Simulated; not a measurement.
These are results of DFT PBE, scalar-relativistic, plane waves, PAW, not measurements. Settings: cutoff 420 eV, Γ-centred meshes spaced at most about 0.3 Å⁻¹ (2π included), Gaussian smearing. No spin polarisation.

These are static total energies at zero pressure.

Two relaxed structures of Si2GeO6:

A.

```cif
data_structure
_symmetry_space_group_name_H-M 'C2'
_symmetry_Int_Tables_number 5
_cell_length_a 8.8061
_cell_length_b 4.9995
_cell_length_c 5.5729
_cell_angle_alpha 90.000
_cell_angle_beta 90.651
_cell_angle_gamma 90.000
_cell_volume 245.34
loop_
_atom_site_label
_atom_site_type_symbol
_atom_site_symmetry_multiplicity
_atom_site_Wyckoff_symbol
_atom_site_fract_x
_atom_site_fract_y
_atom_site_fract_z
_atom_site_occupancy
Si1 Si 4 c 0.76751 0.76583 0.33703 1
Ge1 Ge 2 a 0.00000 0.47027 0.00000 1
O1 O 4 c 0.56816 0.17299 0.76744 1
O2 O 4 c 0.71320 0.56420 0.55000 1
O3 O 4 c 0.85736 0.26139 0.88264 1
```

B.

```cif
data_structure
_symmetry_space_group_name_H-M 'C222'
_symmetry_Int_Tables_number 21
_cell_length_a 5.1693
_cell_length_b 9.1057
_cell_length_c 5.6953
_cell_angle_alpha 90.000
_cell_angle_beta 90.000
_cell_angle_gamma 90.000
_cell_volume 268.08
loop_
_atom_site_label
_atom_site_type_symbol
_atom_site_symmetry_multiplicity
_atom_site_Wyckoff_symbol
_atom_site_fract_x
_atom_site_fract_y
_atom_site_fract_z
_atom_site_occupancy
Si1 Si 4 k 0.75000 0.25000 0.33613 1
Ge1 Ge 2 b 0.50000 0.00000 0.00000 1
O1 O 8 l 0.20830 0.39517 0.82611 1
O2 O 4 h 0.50000 0.28216 0.50000 1
```

Problem. Which would you expect to be lower, and how large is the difference?

Solution. A is lower, by 16 meV/atom. A has space group C2 (No. 5), 13.6 Å³/atom and a gap of 4.56 eV on its mesh; B has space group C222 (No. 21), 14.9 Å³/atom and a gap of 4.46 eV. The denser one is the lower, and pressure would at first widen the difference. In A, Si has 4 O at 1.63–1.64 Å; Ge is surrounded by 4 O at 1.75–1.76 Å; O on its first site has 1 Si at 1.63 Å and 1 Ge at 1.76 Å; 2 more sites not described. In B, Si has 4 O at 1.62–1.63 Å; Ge has 4 O at 1.75 Å; O on a site of symmetry 1 is surrounded by 1 Si at 1.63 Å and 1 Ge at 1.75 Å; 1 more site not described. Origin: A, invented, then shaken at random and relaxed again; B, invented. Shaken at random and relaxed again, B falls into A, 16 meV/atom lower, so it is a saddle point or a shallow minimum. Checks on A: phonons real on a 2×2×1 q mesh, imaginary between its points (to 62i cm⁻¹, which can come from the interpolation).

Kohn–Sham gaps at this level usually fall short of measured ones. Cells without such a test can be saddle points.
